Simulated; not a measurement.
**TiO at a changed volume — coordination and ⁴⁷Ti quadrupole coupling**

Cell: a COD entry, relaxed with PBE at fixed cell and then changed (volume scaled by 1.02, ions relaxed).

```cif
data_TiO
_symmetry_space_group_name_H-M 'C2/m'
_symmetry_Int_Tables_number 12
_cell_length_a 9.4019
_cell_length_b 4.1694
_cell_length_c 5.8938
_cell_angle_alpha 90.000
_cell_angle_beta 107.530
_cell_angle_gamma 90.000
loop_
_atom_site_label
_atom_site_type_symbol
_atom_site_symmetry_multiplicity
_atom_site_Wyckoff_symbol
_atom_site_fract_x
_atom_site_fract_y
_atom_site_fract_z
Ti1 Ti 2 c 0.0000 0.0000 0.5000
Ti2 Ti 4 i 0.3383 0.0000 0.1739
Ti4 Ti 4 i 0.3520 0.0000 0.6757
O6 O 4 i 0.1725 0.0000 0.3463
O8 O 4 i 0.1738 0.0000 0.8305
O10 O 2 b 0.5000 0.0000 0.0000
```

One atom of each set is listed; the run and its k-mesh use a cell of 10 atoms with edges of 5.14, 5.14, 5.89 Å.

All values are calculated (DFT, PBE, plane waves and PAW, scalar-relativistic, collinear spin, 420 eV cutoff, Γ-centred 10×10×7 k-points, Fermi–Dirac smearing 0.05 eV), not measured. Start moments as typed (μB): 2 on each Ti, none on the rest.

Q(⁴⁷Ti) = 302.0 mb.

Task: Rank these Ti sites by |C_Q|, smallest first.
A. Ti1: 4 O at 2.08–2.13 Å
B. Ti2: 5 O at 2.07–2.15 Å
C. Ti4: 5 O at 2.00–2.16 Å

Result: B (18.5 MHz, η = 0.15), C (27.1 MHz, η = 0.40), A (52.2 MHz, η = 0.45).

The run finds no gap above 0.1 eV (a metal, or nearly one), so the gradients can move by 10 % or more with the k-mesh. Semilocal functionals can leave a metal where correlation in the d or f shell opens a gap in the real compound, and that would change the values at and beside Ti. The start moments die out, and the run ends without spin.

Time and hardware: the run behind this (10 atoms in its input) took 98 s of wall time on 4 threads of Intel Xeon 6975P-C (Granite Rapids), with a peak memory of 2.3 GiB. Command: `dft run input.yaml --threads 4 --pin off --max-ram 8192MiB --backend cpu --events-out ev --progress --plain --runs-dir out`. The host was shared with other jobs. The program was a development build.
